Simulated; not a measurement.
A plane-wave DFT run (scalar-relativistic PAW potentials unless the input names others): input and command.

```yaml
crystal:
  lattice:
    - [0.0, 3.7119768754, 3.7119768754]
    - [3.7119768754, 0.0, 3.7119768754]
    - [3.7119768754, 3.7119768754, 0.0]
  atoms:
    - { symbol: Mo, position: [0.0, 0.0, 0.0] }
    - { symbol: Pb, position: [0.5, 0.5, 0.5] }
    - { symbol: Pb, position: [0.25, 0.25, 0.25] }
    - { symbol: Pb, position: [0.75, 0.75, 0.75] }
basis:
  ecutwfc: 420
kpoints:
  mp_grid: { grid: [12, 12, 12] }
hamiltonian:
  xc: pbe
scf:
  occupations: { method: fermi_dirac, width: 0.3 }
  n_extra_bands: 0
  max_iter: 80
output:
  forces: true
  eigenvalues: true
  stress: true
```

```bash
dft run input.yaml --threads 1 --pin off --max-ram 2560MiB --backend cpu --events-out ev --progress --plain --runs-dir out
```

What will the program do with this input?

The program refuses it, because of too few bands (scf.n_extra_bands: not typed → 0). Also changed, but not at fault: scf.occupations: {"method": "gaussian", "width": 0.1} → {"method": "fermi_dirac", "width": 0.3}. With the sound run's settings it is accepted.

Abridged log:
```
Error: inconsistent input (scf.n_extra_bands, scf.occupations.method): n_bands = 28 leaves no empty band above the 28 bands per channel that the deck's 56 electrons occupy, and the occupations search for the Fermi level (a smearing at a finite width, or tetrahedra): a level found among occupied bands alone can fill a metal as an insulator; raise scf.n_extra_bands until at least 29 bands are solved (omitted, it auto-derives to 37) (see scf.n_extra_bands in the input reference)
```